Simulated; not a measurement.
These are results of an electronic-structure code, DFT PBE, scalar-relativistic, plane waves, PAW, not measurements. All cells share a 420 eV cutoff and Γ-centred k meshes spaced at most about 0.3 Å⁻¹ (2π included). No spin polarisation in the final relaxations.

All energies are static (0 K, no zero-point motion). All come from trial cells, and lower structures may exist.

Task: Order these relaxed structures of BeZn2O3 by energy, lowest first, with the energy over the lowest of them.
A.

```
CELL_PARAMETERS angstrom
-1.50541 1.50541 5.99192
1.50541 -1.50541 5.99192
1.50541 1.50541 -5.99192
ATOMIC_POSITIONS crystal
Be 0.00000 0.00000 0.00000
Zn 0.66399 0.66399 0.00000
Zn 0.33601 0.33601 0.00000
O 0.15110 0.15110 0.00000
O 0.84890 0.84890 0.00000
O 0.50000 0.50000 0.00000
```

B.

```
CELL_PARAMETERS angstrom
2.88913 0.00000 0.00000
-1.44457 2.50206 0.00000
0.00000 0.00000 7.29376
ATOMIC_POSITIONS crystal
Be 0.00000 0.00000 0.00000
Zn 0.33333 0.66667 0.67925
Zn 0.66667 0.33333 0.32075
O 0.00000 0.00000 0.50000
O 0.33333 0.66667 0.13714
O 0.66667 0.33333 0.86286
```

C.

```
CELL_PARAMETERS angstrom
3.07421 0.00000 0.00000
-1.53711 2.66234 0.00000
0.00000 0.00000 15.39903
ATOMIC_POSITIONS crystal
Be 0.33333 0.66667 0.00463
Be 0.66667 0.33333 0.50463
Zn 0.33333 0.66667 0.34321
Zn 0.33333 0.66667 0.66155
Zn 0.66667 0.33333 0.16155
Zn 0.66667 0.33333 0.84321
O 0.33333 0.66667 0.10801
O 0.33333 0.66667 0.47148
O 0.33333 0.66667 0.78862
O 0.66667 0.33333 0.28862
O 0.66667 0.33333 0.60801
O 0.66667 0.33333 0.97148
```

D.

```
CELL_PARAMETERS angstrom
1.47812 -2.92727 0.00000
1.47812 2.92727 0.00000
0.00000 0.00000 15.34344
ATOMIC_POSITIONS crystal
Be 0.25143 0.74857 0.99169
Be 0.74857 0.25143 0.49169
Zn 0.24344 0.75656 0.66057
Zn 0.43316 0.56684 0.33829
Zn 0.56684 0.43316 0.83829
Zn 0.75656 0.24344 0.16057
O 0.25209 0.74791 0.88806
O 0.25136 0.74864 0.53293
O 0.44234 0.55766 0.21093
O 0.55766 0.44234 0.71093
O 0.74791 0.25209 0.38806
O 0.74864 0.25136 0.03293
```

Result: D (0 meV/atom), C (23 meV/atom), B (271 meV/atom), A (320 meV/atom). Forms: D Cmc2_1; C Be and Zn ordered on wurtzite sites, P6_3mc; B Be and Zn ordered on rock salt sites, P-3m1; A Be and Zn ordered on rock salt sites, I4/mmm. Counting O atoms around Be and Zn (those within 1.25 times the shortest such distance or 1.15 times the sum of covalent radii; a plus sign parts nearer from farther groups; the shortest distance is added where it is long for a bond): D has Be 3, Zn 4; C has Be 1+3, Zn 4; B has Be 6 from 1.9 Å, Zn 6; A has Be 2+4, Zn 6.

Cells relaxed within their symmetry can be saddle points. The Cmc2_1 cell of BeZn2O3 came from shaking the P6_3mc one. Some structure types and database cells were kept out of the candidates from the start, so a known form may be missing.

Timing: 4 of the runs behind this (PBE cell relaxation; inputs of 6 to 12 atoms) took 32 s to 5.1 min of wall time each, on one thread of AMD EPYC 7R43 (Zen 3). Launch command: `dft run input.yaml --threads 1 --pin off --max-ram 2560MiB --backend cpu --events-out ev --progress --plain --runs-dir out`. The hosts were shared, and the program was a development build.
